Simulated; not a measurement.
What a trial cell of Ru₃Au relaxes into

The calculation used DFT PBE, scalar-relativistic, plane waves, PAW. Cutoff 420 eV, Γ-centred k mesh, Gaussian smearing, no spin polarisation in the final step.

The start puts Ru₃Au on the BiF3 (D0_3) structure type (Fm-3m, No. 225), with Au in place of Bi, Ru in place of F, at a guessed volume.

```yaml
crystal:
  lattice:
    - [0.00000, 3.19912, 3.19912]
    - [3.19912, 0.00000, 3.19912]
    - [3.19912, 3.19912, 0.00000]
  atoms:
    - { symbol: Ru, position: [0.50000, 0.50000, 0.50000] }
    - { symbol: Ru, position: [0.25000, 0.25000, 0.25000] }
    - { symbol: Ru, position: [0.75000, 0.75000, 0.75000] }
    - { symbol: Au, position: [0.00000, 0.00000, 0.00000] }
```

Steps on the 6×6×6 mesh (4 atoms). 5 of 5 steps are shown, and the free energy counts from the last. Trial steps that were taken back and renewals of the plane-wave basis can be among the rows.

```
step  ΔF (meV/atom) V (Å³/atom) P (GPa)
   1           66.6        16.37   -15.66
   2           58.6        14.09    20.07
   3            1.0        15.29    -2.69
   4           -0.6        15.13    -0.37
   5            0.0        15.13    -0.33
```

A final relaxation ran on a 14×14×14 mesh. The relaxed crystal, Fm-3m (No. 225):

Space group Fm-3m (No. 225). a = 6.230 Å, b = 6.230 Å, c = 6.230 Å, α = 90.00°, β = 90.00°, γ = 90.00°
```
atom site symmetry x y z
  Ru    4b m-3m  0.5000  0.0000  0.0000
  Ru    8c      -43m  0.2500  0.7500  0.7500
  Au    4a m-3m  0.0000  0.0000  0.0000
```

```json
{
 "Volume per atom": "15.11 Å³",
 "Density": "13.74 g/cm³",
 "Energy over the elements": "0.70 eV/atom",
 "Gap on the 14×14×14 mesh": "0 eV (a metal)"
}
```

Formation energies are uncorrected and refer to the elements' standard structures at the same level.

The final run used a 14×14×14 mesh on its 4-atom cell and 0.10 eV smearing. The k mesh leaves about 4 meV/atom of noise in metals. Spin–orbit coupling is left out.

A structure relaxed within its symmetry needn't be a true minimum.

Cost: 3 runs of about 1.2 core-minutes in all, on Arm Neoverse V2 (shared hosts).